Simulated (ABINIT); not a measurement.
ReS2, 3 atoms in the cell. It takes space group Fm-3m (No. 225, cubic). The conventional cell has a = 5.763 Å, b = 5.763 Å, c = 5.763 Å, α = 90.00°, β = 90.00°, γ = 90.00°. Re (site symmetry m-3m) has 8 S at 2.50 Å as nearest neighbours. S (site symmetry -43m) has 4 Re at 2.50 Å as nearest neighbours. The cell was built by a generator and needn't be a form met in nature.

```yaml
Program: ABINIT 10.8.3 (patched build)
Task: single point
Functional: PBE
Potentials_or_basis: JTH PAW PBE v2.0
Cutoff: 599 eV
k_mesh: 8 × 8 × 8
Occupations: fermi-dirac, width 0.05 eV
Spin: no spin polarisation
Fine-grid_cutoff: 1197.3 eV
```

Potentials or basis: JTH PAW PBE v2.0.

The run is started by

```sh
$ abinit run.abi > log 2>&1
```

Hardware: 1 thread of Arm Neoverse V1 (shared host).

Question: How long does it take, and how much memory?

Answer: Run time: 35 s on 1 thread of Arm Neoverse V1 (shared host), peak memory 0.14 GiB. Counts: scf iterations 11, mpi ranks 1, k points 29, bands 18, plane waves 1608.
